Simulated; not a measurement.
## LaPO4 — ¹⁷O NMR of the central transition

Cell: an entry of the Crystallography Open Database (COD), its atoms then relaxed with PBE in this cell.

Space group P2_1/c (No. 14); a = 6.5034, b = 7.0705, c = 8.2804 Å, β = 126.59°.

```csv
site,Wyckoff,site symmetry,x,y,z
La,4e,1,0.8202,0.1598,0.7188
P,4e,1,0.3095,0.1639,0.6961
O9,4e,1,0.1964,0.0070,0.7522
O13,4e,1,0.1174,0.3328,0.6191
O17,4e,1,0.3303,0.1077,0.5251
O21,4e,1,0.5865,0.2146,0.8734
```

One atom of each set is listed.

Method: Kohn–Sham DFT, r2SCAN, plane waves and PAW, scalar-relativistic, 500 eV cutoff, Γ-centred 5×3×4 k-points, Fermi–Dirac smearing 0.02 eV.

¹⁷O has I = 5/2 and Q = -25.58 mb (Pyykkö 2018); at 11.7 T its Larmor frequency is ν₀ = 67.6 MHz. Only the quadrupole interaction is simulated: positions count from each site's isotropic chemical shift, and J coupling is left out, as are shift anisotropy and dipolar coupling, which fast spinning averages.

(1) Simulate the second-order pattern (fast magic-angle spinning, Gaussian broadening 0.3 kHz) of site O9 (1 P at 1.55 Å; also 2 La at 2.47–2.53 Å).

Answers

(1) The calculation gives C_Q = -5.29 MHz and η = 0.21, so ν_Q = 0.793 MHz and the centre of gravity lies at -37.3 ppm (-2.52 kHz).

offset (kHz), height and a bar:
```
   -6.492          0 
   -6.220          4 #
   -5.948          8 ##
   -5.677          8 ##
   -5.405          8 ##
   -5.133          9 ##
   -4.862          9 ###
   -4.590         10 ###
   -4.318         25 #######
   -4.046         51 ###############
   -3.775         77 #######################
   -3.503         85 #########################
   -3.231         66 ####################
   -2.959         59 ##################
   -2.688         56 #################
   -2.416         56 #################
   -2.144         59 ##################
   -1.873         64 ###################
   -1.601         77 #######################
   -1.329        100 ##############################
   -1.057         84 #########################
   -0.786         63 ###################
   -0.514         24 #######
   -0.242          1
```

At O9 V_zz points along its bond to P (within 3°).

The largest force is 0.6 eV/Å, so the atoms aren't at the calculated equilibrium and relaxing them would move these values.

Hardware: 1 thread of Intel Xeon Platinum 8259CL CPU @ 2.50GHz (Skylake/Cascade Lake) (x86_64; 32 cores open to the job, memory cap 3.0 GiB, no GPU), a shared host with a load of 0.8 a core. Wall time 3.3 min, CPU time 3.1 min, peak memory 1.7 GiB.
